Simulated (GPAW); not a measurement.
# SiC: single point with PBE

SiC:

```xyz
2
Lattice="0.0000 2.4175 2.4175 2.4175 0.0000 2.4175 2.4175 2.4175 0.0000" Properties=species:S:1:pos:R:3 pbc="T T T"
Si    0.0000    0.0000    0.0000
C     2.4175    2.4175    2.4175
```

The cell was built by a generator and needn't be a form met in nature.

| Quantity | Value |
| --- | --- |
| Program | GPAW 26.7.0 |
| Task | single point |
| Functional | PBE |
| Potentials or basis | GPAW PAW data sets (gpaw-data 1.2.1) |
| Cutoff | 650 eV |
| Basis | pw |
| k mesh | 8 × 8 × 8 |
| Occupations | fermi-dirac, width 0.05 eV |
| Spin | no spin polarisation |
| Maxiter | 120 |
| Convergence | default |

```yaml
Pressure: -37.6 GPa
Band_gap_on_the_k_mesh: none (metal or under the smearing width)
```

Levels at points of the mesh, in eV from the Fermi level:
```csv
k point,band 1,band 2,band 3,band 4,band 5,band 6,band 7
"(0.00, 0.00, 0.00)",-13.14,0.14,0.14,0.14,0.28,7.62,7.62
"(0.50, 0.50, 0.00)",-9.29,-5.60,-3.41,-2.35,-2.35,4.52,8.75
"(0.50, 0.50, 0.50)",-9.94,-8.05,0.03,0.03,3.08,3.57,3.57
```

It took 6.9 s on 1 thread of Arm Neoverse V2, on a shared host, peak memory 0.14 GiB.

Caveat: the cutoff is short for stress and forces, so pressures can be off by a GPa or more; the pressure on the cell as given is tens of GPa.
